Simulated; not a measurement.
Structure relaxation of K4ReRh

Method: DFT PBE, scalar-relativistic, plane waves, PAW. Cutoff 420 eV, Γ-centred k mesh, Gaussian smearing, no spin polarisation in the final step.

The start puts K4ReRh on the zircon structure type (I4_1/amd, No. 141), with Rh in place of Zr, Re in place of Si, K in place of O, at a guessed volume.

```yaml
crystal:
  lattice:
    - [-4.77883, 4.77883, 4.32756]
    - [4.77883, -4.77883, 4.32756]
    - [4.77883, 4.77883, -4.32756]
  atoms:
    - { symbol: K, position: [0.13680, 0.32110, 0.81570] }
    - { symbol: K, position: [0.07110, 0.75540, 0.68430] }
    - { symbol: K, position: [0.50540, 0.32110, 0.18430] }
    - { symbol: K, position: [0.07110, 0.38680, 0.31570] }
    - { symbol: K, position: [0.61320, 0.92890, 0.68430] }
    - { symbol: K, position: [0.67890, 0.86320, 0.18430] }
    - { symbol: K, position: [0.24460, 0.92890, 0.31570] }
    - { symbol: K, position: [0.67890, 0.49460, 0.81570] }
    - { symbol: Re, position: [0.25000, 0.75000, 0.50000] }
    - { symbol: Re, position: [0.50000, 0.50000, 0.00000] }
    - { symbol: Rh, position: [0.75000, 0.25000, 0.50000] }
    - { symbol: Rh, position: [0.00000, 0.00000, 0.00000] }
```

Cell and atoms relax at zero pressure; the relaxation can't lower the symmetry of the start. After a coarse first stage the cell is made exact in the group found at 0.06 Å.

The zero of energy is the elements' standard structures at the same level; no fitted shifts are applied.

(1) Which crystal results?

(2) What are its volume, energy, density and gap?

Answers

(1) It keeps I4_1/amd (No. 141), but not the shape of the type it started on. Conventional cell: a = 12.706 Å, c = 5.490 Å. Around K lie 2 K at 2.78–2.81 Å and 1 Rh at 3.00 Å (next Re at 3.50 Å); around Re lie 2 Rh at 2.74 Å; around Rh lie 2 Re at 2.74 Å and 4 K at 3.00 Å.

```cif
data_structure
_symmetry_space_group_name_H-M 'I4_1/amd:1'
_symmetry_Int_Tables_number 141
_cell_length_a 12.7062
_cell_length_b 12.7062
_cell_length_c 5.4897
_cell_angle_alpha 90.000
_cell_angle_beta 90.000
_cell_angle_gamma 90.000
_cell_volume 886.29
loop_
_atom_site_label
_atom_site_type_symbol
_atom_site_symmetry_multiplicity
_atom_site_Wyckoff_symbol
_atom_site_fract_x
_atom_site_fract_y
_atom_site_fract_z
_atom_site_occupancy
K1 K 16 h 0.00000 0.73001 0.37635 1
Re1 Re 4 b 0.00000 0.50000 0.75000 1
Rh1 Rh 4 a 0.00000 0.50000 0.25000 1
```

(2) The volume per atom is 36.93 Å³ and the density is 3.34 g/cm³. The energy over the elements is 1.28 eV/atom. The gap on the 8×8×8 mesh is 0 eV (a metal).

The final run used a 8×8×8 mesh on its 12-atom cell and 0.10 eV smearing. For metals, differences of a few meV/atom aren't resolved. Spin–orbit coupling is left out. Symmetry constrained the relaxation, so the result can be a saddle point. The steps took roughly 17 core-minutes in all.